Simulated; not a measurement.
Computed with DFT PBE, scalar-relativistic, plane waves, PAW. All cells share a 420 eV cutoff and Γ-centred k meshes spaced about 0.3 Å⁻¹ or finer (0.25 for metals, 2π included). These runs have no spin polarisation.

This relaxed Sc5S cell comes from a structure search over trial cells.

```yaml
crystal:
  lattice:
    - [3.40800, 0.00000, 0.00000]
    - [-1.70400, 2.95141, 0.00000]
    - [0.00000, 0.00000, 13.77904]
  atoms:
    - { symbol: Sc, position: [0.66667, 0.33333, 0.88284] }
    - { symbol: Sc, position: [0.33333, 0.66667, 0.11716] }
    - { symbol: Sc, position: [0.33333, 0.66667, 0.68974] }
    - { symbol: Sc, position: [0.66667, 0.33333, 0.31026] }
    - { symbol: Sc, position: [0.00000, 0.00000, 0.50000] }
    - { symbol: S, position: [0.00000, 0.00000, 0.00000] }
```

Question: Is this structure dynamically stable?

Answer: As far as tested, yes. The phonons on a 3×3×1 q mesh of the computed 6-atom cell show no imaginary mode. (Phonon run: 12×12×4 k mesh, Gaussian smearing of 0.10 eV.) After random moves of the atoms it relaxes back. The optical modes at Γ run from 64 to 342 cm⁻¹, and the highest mode on the mesh lies at 351 cm⁻¹. Sc on a site of symmetry 3m is surrounded by 3 S at 2.55 Å and 9 Sc at 3.31–3.41 Å; around Sc on a second site of symmetry 3m lie 12 Sc at 3.27–3.41 Å; around Sc on a site of symmetry -3m lie 12 Sc at 3.27–3.41 Å; S has 6 Sc at 2.55 Å. The phonon run warned that its eigensolver hadn't fully converged.

The cell is a metal run without spin; a magnetic state may lie lower. Phonons of metals hang on the k mesh and the smearing.

Wall time of the runs, where recorded: PBE cell relaxation (6 atoms), 76 s on one thread; PBE phonon run, 19 min on 3 threads. They ran on Intel Xeon Platinum 8488C (Sapphire Rapids). Launch command of the longer: `dft run input.yaml --threads 3 --pin off --max-ram 7680MiB --backend cpu --events-out ev --progress --plain --runs-dir out`. Each time covers all that its run computed. The hosts were shared, so the times are rough. The program was a development build.
